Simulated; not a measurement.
# SrInCl3: relaxed-ion elastic tensor

Theory: DFT PBE, scalar-relativistic, plane waves, PAW. Settings: 420 eV plane-wave cutoff, Γ-centred 4×4×4 mesh, fixed occupations. No spin polarisation.

Relaxed structure:
```yaml
crystal:
  lattice:
    - [5.10531, -5.55751, 0.00505]
    - [5.10531, 5.55751, 0.00505]
    - [-4.50882, 0.00000, 6.03119]
  atoms:
    - { symbol: Sr, position: [0.69724, 0.79684, 0.43873] }
    - { symbol: Sr, position: [0.20316, 0.30276, 0.56127] }
    - { symbol: In, position: [0.99947, 0.59862, 0.05773] }
    - { symbol: In, position: [0.40138, 0.00053, 0.94227] }
    - { symbol: Cl, position: [0.84081, 0.97028, 0.20799] }
    - { symbol: Cl, position: [0.98615, 0.60754, 0.64599] }
    - { symbol: Cl, position: [0.39246, 0.01385, 0.35401] }
    - { symbol: Cl, position: [0.02972, 0.15919, 0.79201] }
    - { symbol: Cl, position: [0.54999, 0.45001, 0.00000] }
    - { symbol: Cl, position: [0.40116, 0.59884, 0.50000] }
```

It was reached by relaxing an invented guess, and it needn't be the stable form of this composition.

Question: Give the relaxed-ion elastic constants (GPa, Voigt order xx yy zz yz xz xy, on the Cartesian axes of the cell above).

Answer:
```
35.3 13.2 12.1  0.0  3.5  0.0
13.2 34.3 15.6  0.0  1.4  0.0
12.1 15.6 17.2  0.0  4.3  0.0
 0.0  0.0  0.0  5.7  0.0  0.3
 3.5  1.4  4.3  0.0  5.9  0.0
 0.0  0.0  0.0  0.3  0.0  7.4
```

Question: Is the crystal stable against homogeneous strain?

Answer: Yes: the least eigenvalue of the tensor is 3.6 GPa.

Question: And the moduli of a polycrystal (Hill averages)?

Answer: B = 16 GPa, G = 6 GPa, E = 16 GPa, ν = 0.33.

The PBE elastic-constant run behind this (10 atoms in its input) took 17 min of wall time on 4 threads of Intel Xeon Platinum 8259CL (Skylake/Cascade Lake), with a peak memory of 1.2 GiB. Command: `dft run input.yaml --threads 4 --pin off --max-ram 8192MiB --backend cpu --events-out ev --progress --plain --runs-dir out`. The host was shared with other jobs. The program was a development build.
